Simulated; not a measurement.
**ThSb (antiNiAs): equation of state and elastic constants**

One table from this session's results is given with a row withheld; the runs are named, their logs left out.

Program: an electronic-structure code. Level of theory: DFT PBEsol, scalar-relativistic, plane waves, PAW. These are calculated values, not measurements.

**The system as given**

Symmetry: P6_3/mmc, No. 194, hexagonal system. The conventional cell has a = 4.292 Å, b = 4.292 Å, c = 7.773 Å, α = 90.00°, β = 90.00°, γ = 120.00°. Around Th (site symmetry -6m2) lie 6 Sb at 3.15 Å. Sb (site symmetry -3m) has 6 Th at 3.15 Å as nearest neighbours.

Structure file:

```cif
data_structure
_symmetry_space_group_name_H-M 'P 1'
_symmetry_Int_Tables_number 1
_cell_length_a 4.2916
_cell_length_b 4.2916
_cell_length_c 7.7727
_cell_angle_alpha 90.000
_cell_angle_beta 90.000
_cell_angle_gamma 120.000
_cell_volume 123.98
loop_
_atom_site_label
_atom_site_type_symbol
_atom_site_fract_x
_atom_site_fract_y
_atom_site_fract_z
_atom_site_occupancy
Th1 Th 0.33333 0.66667 0.25000 1
Th2 Th 0.66667 0.33333 0.75000 1
Sb1 Sb 0.00000 0.00000 0.00000 1
Sb2 Sb 0.00000 0.00000 0.50000 1
```

An earlier run at PBEsol left this cell at 30.994 Å³/atom and -0.09 GPa (8×8×4 mesh).

Volume factors to run: 0.980, 1.020, 0.960, 1.040.

The first run:

The input, input.yaml:

```yaml
crystal:
  lattice:
    - [4.262782824, 0.0, 0.0]
    - [-2.131391412, 3.6916782164, 0.0]
    - [0.0, 0.0, 7.7205277427]
  atoms:
    - { symbol: Th, position: [0.3333333333, 0.6666666667, 0.25] }
    - { symbol: Th, position: [0.6666666667, 0.3333333333, 0.75] }
    - { symbol: Sb, position: [0.0, 0.0, 0.0] }
    - { symbol: Sb, position: [0.0, 0.0, 0.5] }
basis:
  ecutwfc: 420
  ecutrho_ratio: 4
kpoints:
  mp_grid: { grid: [8, 8, 4] }
hamiltonian:
  xc: pbesol
scf:
  occupations: { method: gaussian, width: 0.05 }
output:
  forces: true
  stress: true
  eigenvalues: true
relax:
  f_tol: 0.01
  max_steps: 40
  cell: { stress_tol: 0.1, fix: [volume] }
```

Among the steps run: Scaling the volume by 0.980; Volume × 1.020; Volume × 0.960; At 1.040 of the relaxed volume.

One table of the session follows, with a row left open; its other results are not shown here.

It belongs to the step «The fit». 

```
volume (Å³/atom)  energy (meV/atom)  pressure (GPa)
          29.754              13.04            3.58
          30.374                  ?               ?
          30.994               0.00           -0.09
          31.614               3.44           -1.66
          32.234              12.71           -3.09
```

Estimate the missing values for volume (Å³/atom) = 30.374.

Worked estimate for «energy (meV/atom)». A straight line through the neighbours (29.754, 13.04) and (30.994, 0.00) gives 13.04 + (0.00 − 13.04) × (30.374 − 29.754) / (30.994 − 29.754) = 6.52; a parabola fitted to 3 rows on both sides gives 3.20.

The run gave: energy (meV/atom): 2.99; pressure (GPa): 1.66. In «energy (meV/atom)» the line misses by +3.53 and the parabola by +0.21.

Wall-clock times with 4 atoms in the input, where recorded: PBEsol fixed-volume relaxation (4 runs), 3.7 to 4.7 s each; PBEsol single point, 4.8 s; PBEsol elastic-constant run, 48 s. They ran on 4 threads (processor not recorded). The times give a sense of scale, and aren't a controlled comparison. The program was a development build.
